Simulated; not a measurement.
**Structure optimisation: niobium, omega (AlB2-type)**

Method: DFT, BLYP, plane waves (420 eV) with PAW, scalar-relativistic. (PAW data from PBE, frozen cores regenerated.)

k-point mesh 8×8×11, Fermi-Dirac smearing 0.1 eV, no spin polarisation. Cell and atoms relax.

Starting structure:

```yaml
crystal:
  lattice:
    - [4.665877109, 0.0, 0.0]
    - [-2.3329385545, 4.0407681073, 0.0]
    - [0.0, 0.0, 2.8601826678]
  atoms:
    - { symbol: Nb, position: [0.0, 0.0, 0.0] }
    - { symbol: Nb, position: [0.3333333333, 0.6666666667, 0.5] }
    - { symbol: Nb, position: [0.6666666667, 0.3333333333, 0.5] }
hamiltonian:
  xc: blyp
  pseudopotentials:
    kind: paw
    paw:
      Nb: "pseudopotentials/Nb.paw"
basis:
  ecutwfc: 420
  fft_grid_basis: typed
kpoints:
  mp_grid: { grid: [8, 8, 11], shift: [0, 0, 0] }
magnetization:
  spin_polarized: false
scf:
  occupations: { method: fermi_dirac, width: 0.1 }
relax:
  max_steps: 60
  f_tol: 0.01
  cell: {}
```

Task: The pressure at the start is 11.9 GPa. By how much does the volume change?

Result: From 17.98 to 19.24 Å³ per atom, 7.1 %. The final cell has a = 4.955 Å, c = 2.715 Å (c/a = 0.548).

Task: How much energy does the relaxation gain?

Result: 148.2 meV per atom.

Path of the relaxation (the plane waves are chosen anew near the end, which can shift the energy a little):

```tsv
step	E − E(final) (meV/atom)	V (Å³/atom)	P (GPa)	max force (eV/Å)
0	148.17	17.975	11.93	0.000
1	27.34	19.539	-2.49	0.000
2	3.28	19.464	-1.84	0.000
3	0.46	19.262	-0.14	0.000
4	0.39	19.243	-0.03	0.000
5	0.00	19.243	0.00	0.000
```

Timing: the BLYP relaxation behind this (3 atoms in its input) took 12 s of wall time on 2 threads of Arm Neoverse V1. Command: `dft run input.yaml --threads 2 --pin off --max-ram 5120MiB --backend cpu --events-out ev --progress --plain --runs-dir out`. The host was shared, and the program was a development build.
